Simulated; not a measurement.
Replacing Ba in BaS

Computed with an electronic-structure code (plane waves, PAW, 420 eV cutoff): PBE with spin–orbit coupling, two-component spinors, Gaussian smearing of 0.05 eV.

BaS was relaxed to zero pressure in the rocksalt structure.

It takes space group Fm-3m (No. 225, cubic). The conventional cell has a = 6.428 Å, b = 6.428 Å, c = 6.428 Å, α = 90.00°, β = 90.00°, γ = 90.00°. Around Ba (site symmetry m-3m) lie 6 S at 3.21 Å. Around S (site symmetry m-3m) lie 6 Ba at 3.21 Å. Neighbours are those within 15 % of a site's shortest distance, so a longer bond may be listed from one end only.

Results for BaS: a (Å) 6.428, V (Å³/atom) 33.20, shortest unlike bond (Å) 3.21, gap (eV) 2.19, B0 (GPa) 42.

Question: All Ba is replaced by Zr and the cell relaxed again in the same space group. What comes out?

Answer: ZrS: a (Å) 5.227, V (Å³/atom) 17.85, shortest unlike bond (Å) 2.61, gap (eV) metal, B0 (GPa) 134.

The volume changes by −46.2 %, or −18.7 % in mean length, and the shortest unlike bond by -0.60 Å. The bulk modulus goes from 41.8 to 133.7 GPa. The anions take 2 electrons per metal atom. Ba has exactly as many valence electrons and a gap opens; Zr has 4, and the spare electrons fill part of the metal's band, so it is a metal.

Gaps are (generalised) Kohn–Sham gaps. Semilocal functionals put them too low, often by a third to a half, so a small gap or a slight overlap here can be a sizeable gap in the solid.

All runs used the PAW datasets of the set soft_2.

Run times: 12 of the runs behind this (inputs of 2 atoms) took 1.9 to 26 s of wall time each (median 4.6 s), on 4 threads of Arm Neoverse V1 or Arm Neoverse V2. Launch command: `dft run input.yaml --threads 4 --pin off --max-ram 7168MiB --backend cpu --events-out ev --progress --plain --runs-dir out`. The hosts were shared, so the times are rough. The program was a development build.
